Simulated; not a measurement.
# Where the states of BeSe lie

Space group Fm-3m (No. 225). a = 4.920 Å, b = 4.920 Å, c = 4.920 Å, α = 90.00°, β = 90.00°, γ = 90.00°
```tsv
atom	site	symmetry	x	y	z
Be	4a	m-3m	0.0000	0.0000	0.0000
Se	4b	m-3m	0.5000	0.0000	0.0000
```

The runs use the primitive cell with vectors (0.000, 2.460, 2.460), (2.460, 0.000, 2.460), (2.460, 2.460, 0.000) Å, to which the k mesh refers.

The structure comes from a relaxation in the same program, started in the rocksalt type, and has space group Fm-3m. Whether it is a known phase or the ground state wasn't checked.

Level of theory: DFT, PBE, all-electron LAPW, scalar-relativistic.

The runs use a Γ-centred 14×14×14 k mesh, Fermi–Dirac smearing of 0.05 eV, basis error target 1 meV/atom, no spin polarisation.

States per eV and cell, averaged over 0.4 eV, from -12.6 to 2.8 eV, with energies (bin centres) from the Fermi level; empty bins are left out. 

| E (eV) | total |
| --- | --- |
| -12.5 | 1.16 |
| -7.3 | 0.01 |
| -6.9 | 0.32 |
| -6.5 | 0.70 |
| -6.1 | 1.51 |
| -5.7 | 0.95 |
| -5.3 | 0.54 |
| -4.9 | 0.72 |
| -4.5 | 0.72 |
| -4.1 | 0.76 |
| -3.7 | 0.89 |
| -3.3 | 1.14 |
| -2.9 | 1.16 |
| -2.5 | 1.08 |
| -2.1 | 1.01 |
| -1.7 | 0.96 |
| -1.3 | 0.90 |
| -0.9 | 0.83 |
| -0.5 | 0.72 |
| -0.1 | 0.08 |
| 0.3 | 0.08 |
| 0.7 | 0.16 |
| 1.1 | 0.25 |
| 1.5 | 0.34 |
| 1.9 | 0.46 |
| 2.3 | 0.57 |
| 2.7 | 0.76 |

The run behind this (2 atoms in its input) took 18 s of wall time on one thread (processor not recorded). The program was a development build.
